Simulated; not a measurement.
HfTe2 (1T monolayer), relaxed with r2SCAN. The sheet's in-plane cell has a = 4.029 Å, b = 4.029 Å (γ = 120.0°), and its outermost atoms lie 3.45 Å apart along the normal. Hf has 6 Te at 2.90 Å; Te has 3 Hf at 2.90 Å.

```
Hf Te
1.0
     4.02919    0.00000    0.00000
    -2.01460    3.48938    0.00000
     0.00000    0.00000   31.35191
Hf Te
1 2
Cartesian
  0.0000 0.0000 9.0000
  0.0000 2.3263 10.7238
  2.0146 1.1631 7.2762
```
The sheet repeats along a and b alone.

The questions ask for values computed with a plane-wave code on this geometry. The cell comes from a prototype generator: it can be a known phase or a hypothetical one. No magnetic order is allowed.

(1) Is there a gap with r2SCAN, and of what kind?

(2) How does the gap change from r2SCAN to LDA (12×12×1)?

(3) What does PBE give for the gap (12×12×1 mesh)?

(4) Estimate the gap with PBE+SOC on 12×12×1.

(5) What does HSE06 give for the gap (6×6×1 mesh)?

(6) Roughly how does the cost of the HSE06 run (6×6×1) compare with r2SCAN's (12×12×1)?

## Answers

(1) With r2SCAN the valence top lies at Γ and the conduction bottom at M, 0.14 eV higher; the smallest vertical gap, at Γ, is 0.87 eV.

(2) LDA gives no gap: the lowest nominally empty band dips 0.17 eV below the top of the last filled one (its bottom at M, the top at Γ), so the cell is a metal or semimetal at this level.

(3) With PBE the bands overlap by 0.11 eV (counted from 1, band 29 peaks at Γ and band 30 bottoms out at M): no gap.

(4) With PBE+SOC the bands overlap by 0.46 eV (counted from 1, band 58 peaks at Γ and band 59 bottoms out at M): no gap. Spin-orbit coupling itself accounts for -0.35 eV.

(5) The HSE06 gap is indirect, 0.37 eV (Γ to M), below the direct gap of 1.22 eV at Γ. The gap differs by +0.23 eV from r2SCAN's.

(6) About 12 times as much (15 core-minutes against 70 core-seconds, on 4 threads of AMD EPYC 7R43 64-Core Processor (Zen 3), on a shared host).

Only the levels marked +SOC include spin-orbit coupling.

The meshes of the hybrids are coarse, so their gaps aren't converged to the digits shown.
